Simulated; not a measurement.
Method: DFT PBE, scalar-relativistic, plane waves, PAW. Settings: cutoff 420 eV, Γ-centred meshes spaced at most about 0.3 Å⁻¹, and about 0.25 Å⁻¹ or finer for metals (2π included), Gaussian smearing. No spin polarisation.

These are static total energies at zero pressure.

Compare these two cells of ZrTi3C4, each relaxed at this level.

1.

Space group Pmmm (No. 47). a = 3.138 Å, b = 4.447 Å, c = 6.275 Å, α = 90.00°, β = 90.00°, γ = 90.00°
| atom | site | symmetry | x | y | z |
| --- | --- | --- | --- | --- | --- |
| Zr | 1h | mmm | 0.5000 | 0.5000 | 0.5000 |
| Ti | 2q | mm2 | 0.0000 | 0.0000 | 0.2441 |
| Ti | 1f | mmm | 0.5000 | 0.5000 | 0.0000 |
| C | 2r | mm2 | 0.0000 | 0.5000 | 0.7628 |
| C | 1b | mmm | 0.5000 | 0.0000 | 0.0000 |
| C | 1d | mmm | 0.5000 | 0.0000 | 0.5000 |

2.

Space group Cmmm (No. 65). a = 6.273 Å, b = 8.867 Å, c = 3.143 Å, α = 90.00°, β = 90.00°, γ = 90.00°
| atom | site | symmetry | x | y | z |
| --- | --- | --- | --- | --- | --- |
| Zr | 2b | mmm | 0.5000 | 0.0000 | 0.0000 |
| Ti | 2a | mmm | 0.0000 | 0.0000 | 0.0000 |
| Ti | 4f | ..2/m | 0.2500 | 0.2500 | 0.5000 |
| C | 4i | m2m | 0.5000 | 0.7444 | 0.0000 |
| C | 4h | 2mm | 0.7614 | 0.0000 | 0.5000 |

Question: Which placement of the atoms is lower in energy, and by how much?

Answer: They are level within the accuracy (5 meV/atom apart, with cell 2 the lower in these runs). The two share one framework of sites and differ in which element sits where. Cell 1 has Zr and Ti ordered on rock salt sites, space group Pmmm (No. 47), 10.9 Å³/atom and no gap on its mesh; cell 2 has Zr and Ti ordered on rock salt sites, space group Cmmm (No. 65), 10.9 Å³/atom and no gap. Counting C atoms around Ti and Zr (those within 1.25 times the shortest such distance or 1.15 times the sum of covalent radii, 1.27 where that leaves under three), cell 1 and cell 2 both have Zr 6, Ti 6. In cell 1, Zr is surrounded by 6 C at 2.22–2.28 Å, 10 Ti at 3.14–3.16 Å and 2 Zr at 3.14 Å; around Ti on a site of symmetry mm2 lie 6 C at 2.19–2.24 Å, 8 Ti at 3.06–3.21 Å and 4 Zr at 3.16 Å; C on a site of symmetry mm2 has 4 Ti at 2.16–2.22 Å and 2 Zr at 2.28 Å; 3 more sites not described. In cell 2, around Zr lie 6 C at 2.27 Å, 10 Ti at 3.14 Å and 2 Zr at 3.14 Å; Ti on a site of symmetry mmm is surrounded by 6 C at 2.17 Å, 2 Zr at 3.14 Å and 10 Ti at 3.14 Å; around C on a site of symmetry m2m lie 5 Ti at 2.17–2.22 Å and 1 Zr at 2.27 Å; 2 more sites not described. Both come from invented guesses. Shaken at random and relaxed again, cell 2 came back.

The k mesh leaves some 4 meV/atom of noise in the energy of each metallic cell. Cells without such a test can be saddle points.
